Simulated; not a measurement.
# YGa2: the cost of one run

Program: an electronic-structure code. Level of theory: DFT PBE, scalar-relativistic, plane waves, PAW. These are calculated values, not measurements.

## Step 1: Starting point

It takes space group P6/mmm (No. 191, hexagonal). The conventional cell has a = 4.211 Å, b = 4.211 Å, c = 4.112 Å, α = 90.00°, β = 90.00°, γ = 120.00°. Around Y (site symmetry 6/mmm) lie 12 Ga at 3.18 Å. Around Ga (site symmetry -6m2) lie 3 Ga at 2.43 Å.

Structure file:

```xyz
3
Lattice="4.2110 0.0000 0.0000 -2.1055 3.6468 0.0000 0.0000 0.0000 4.1120" Properties=species:S:1:pos:R:3 pbc="T T T"
Y     0.0000    0.0000    0.0000
Ga    0.0000    2.4312    2.0560
Ga    2.1055    1.2156    2.0560
```

This is candidate A: structure reported for this formula (P6/mmm, No. 191).

(A quick probe on a coarse mesh, which set the mesh and smearing, is not shown.)

## Step 3: The relaxation (candidate A)

input.yaml reads:

```yaml
crystal:
  lattice:
    - [4.2109987116, 0.0, 0.0]
    - [-2.1054993558, 3.6468318596, 0.0]
    - [0.0, 0.0, 4.112]
  atoms:
    - { symbol: "Y", position: [0.0, 0.0, 0.0] }
    - { symbol: Ga, position: [0.3333333333, 0.6666666667, 0.5] }
    - { symbol: Ga, position: [0.6666666667, 0.3333333333, 0.5] }
basis:
  ecutwfc: 420
kpoints:
  mp_grid: { grid: [12, 12, 12] }
hamiltonian:
  xc: pbe
scf:
  occupations: { method: gaussian, width: 0.1 }
output:
  forces: true
  stress: true
  eigenvalues: true
  write_density: true
  write_potential: true
  elf: true
  volumetric_format: npy
relax:
  adjacent_minimum: "off"
  f_tol: 0.01
  max_steps: 80
  cell: { stress_tol: 0.05 }
```

Command:

```bash
$ dft run input.yaml --threads 1 --pin off --max-ram 2560MiB --backend cpu --events-out ev --progress --plain --runs-dir out
```

Q: Estimate wall time and peak memory on 1 thread of AMD EPYC 7R43 (Zen 3), shared host.

About 67 s, with a peak of 0.5 GiB.
